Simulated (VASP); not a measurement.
Runs of VASP 6.6.1 on Al2P3. The structure is tetragonal, space group P-4m2 (No. 115). The conventional cell has a = 3.488 Å, b = 3.488 Å, c = 6.463 Å, α = 90.00°, β = 90.00°, γ = 90.00°. Around Al (site symmetry 2mm) lie 7 P at 2.40 to 2.57 Å. P (site symmetry -4m2) is surrounded by 4 Al at 2.40 Å. P (site symmetry 2mm) has 5 Al at 2.43 to 2.57 Å as nearest neighbours. The cell was built by a generator and needn't be a form met in nature.

```csv
task,level,potentials or basis,cell,k mesh,cutoff (eV),smearing,gap on the mesh (eV),pressure (GPa),relaxed volume (Å³/atom),largest force (eV/Å)
single point,PBE,"VASP PAW PBE potentials, release 64 (Al, P)",as given,8 × 8 × 4,520,fermi-dirac 0.05 eV,none,7.5,-,0.45
single point,vdW-DF,"VASP PAW PBE potentials, release 64 (Al, P)",as given,8 × 8 × 4,520,gaussian 0.05 eV,none,(a),-,0.50
relaxation of cell and atoms,LDA,"VASP PAW LDA potentials, release 64 (Al, P)",relaxed,8 × 8 × 4,600,gaussian 0.05 eV,none,0.0,(b),0.01
relaxation of cell and atoms,PBE,"VASP PAW PBE potentials, release 64 (Al, P)",relaxed,8 × 8 × 4,600,gaussian 0.05 eV,none,-0.1,16.84,0.02
```

Alike in all rows: no spin polarisation.

Estimate the missing entries.

(a) 12.0; (b) 16.10.

Caveats: the PAW data sets were made with another functional, which shifts forces and pressure a little (some runs).

A gap of «none» marks a metal or a gap under the smearing width.

Wall times with 5 atoms in the input: PBE single point, 29 s; vdW-DF single point, 62 s; LDA cell relaxation, 3 min; PBE cell relaxation, 4.2 min. They ran on one MPI rank of AMD EPYC 9R45 (Zen 5). Launch command of the longest: `mpirun -np 1 vasp_std > vasp.out`. Each time covers all that its run computed. The hosts were shared, so the times are rough.
